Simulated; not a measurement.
# MnN: relaxation

The input file (plane waves):

```yaml
crystal:
  lattice:
    - [0.0, 2.23694906, 2.23694906]
    - [2.23694906, 0.0, 2.23694906]
    - [2.23694906, 2.23694906, 0.0]
  atoms:
    - { symbol: Mn, position: [0.0, 0.0, 0.0], spin: 4.0 }
    - { symbol: "N", position: [0.25, 0.25, 0.25] }
kpoints:
  mp_grid: { grid: [9, 9, 9], shift: [0, 0, 0] }
magnetization:
  spin_polarized: true
scf:
  occupations: { method: fermi_dirac }
  lower_state_search: "off"
hamiltonian:
  pseudopotentials: { kind: paw }
  xc: pbe
  hubbard:
    projectors: all-electron-ortho-atomic
    sites: [{ species: Mn, l: d, u_eff: 5.9 }]
basis:
  ecutwfc: 420
  fft_grid_basis: typed
relax:
  max_steps: 60
  cell: { p_target: 5.0 }
output:
  forces: true
  stress: true
  eigenvalues: true
  bader: true
  populations: true
  elf: true
  write_potential: true
  volumetric_format: npy
  dos:
    e_range: [-12, 8]
    de: 0.05
    projected: { site_lists: { Mn: [Mn], "N": ["N"] } }
checkpoint:
  read: saved_state
```

Run with:

```bash
dft run input.yaml --threads 2 --pin off --max-ram 4096MiB --backend cpu --events-out ev --progress --plain --runs-dir out
```

Origin of the cell: a known structure type with other elements, at an estimated volume, so it need not be a known compound.

The smearing width isn't typed, so it takes its default of 0.1 eV.

The saved state is a converged single point of the same cell, with its larger moments on Mn1 up, N2 down.

Steps («new basis» is an SCF on plane waves selected anew at the same cell):

| step | ΔH (meV/atom) | max force component (eV/Å) | P (GPa) | volume (Å³) | SCF iterations | step was |
| --- | --- | --- | --- | --- | --- | --- |
| 1 | 0.0 | 0.000 | 31.34 | 22.39 | 8 | accepted |
| 2 | -96.7 | 0.000 | 15.02 | 24.18 | 7 | accepted |
| 3 | -117.3 | 0.000 | 6.71 | 25.44 | 6 | accepted |
| 4 | -117.8 | 0.000 | 5.15 | 25.71 | 6 | accepted |
| 5 | -117.7 | 0.000 | 5.00 | 25.73 | 4 | accepted |
| 6 | -126.2 | 0.000 | 5.89 | 25.73 | 7 | new basis |
| 7 | -126.3 | 0.000 | 5.08 | 25.89 | 5 | accepted |
| 8 | -126.2 | 0.000 | 5.00 | 25.91 | 4 | accepted |
| 9 | -126.5 | 0.000 | 5.01 | 25.91 | 6 | new basis |

Before:

Space group F-43m (No. 216); the run's cell has a = 3.164 Å, b = 3.164 Å, c = 3.164 Å, α = 60.00°, β = 60.00°, γ = 60.00°. Shortest distances: Mn–N 1.94 Å, N–N 3.16 Å, Mn–Mn 3.16 Å.

After:

Space group F-43m (No. 216); the run's cell has a = 3.321 Å, b = 3.321 Å, c = 3.321 Å, α = 60.00°, β = 60.00°, γ = 60.00°. Shortest distances: Mn–N 2.03 Å, Mn–Mn 3.32 Å, N–N 3.32 Å.

```yaml
crystal:
  lattice:
    - [0.00000, 2.34858, 2.34858]
    - [2.34858, 0.00000, 2.34858]
    - [2.34858, 2.34858, 0.00000]
  atoms:
    - { symbol: Mn, position: [0.00000, 0.00000, 0.00000] }
    - { symbol: N, position: [0.25000, 0.25000, 0.25000] }
```

| Item | Value |
| --- | --- |
| Enthalpy lowered by | 126.5 meV/atom |
| Volume change | 15.73 % |
| Final pressure | 5.01 GPa |
| Relaxation steps listed | 9 |
| Gap on the mesh | none (metal) |
| Site moments at the end (small spheres, which read low) | Mn1 +3.8, N2 -0.5 μB |
| Total moment | 4.00 μB |

Caveats: the magnetic state was chosen at the start cell and may not be the lowest after relaxing; the relaxation held the start's symmetry, so the end may be a saddle point.

It ran for 21 s on 2 threads of Arm Neoverse V2, on a shared host, peak memory 0.32 GiB, from a saved density.
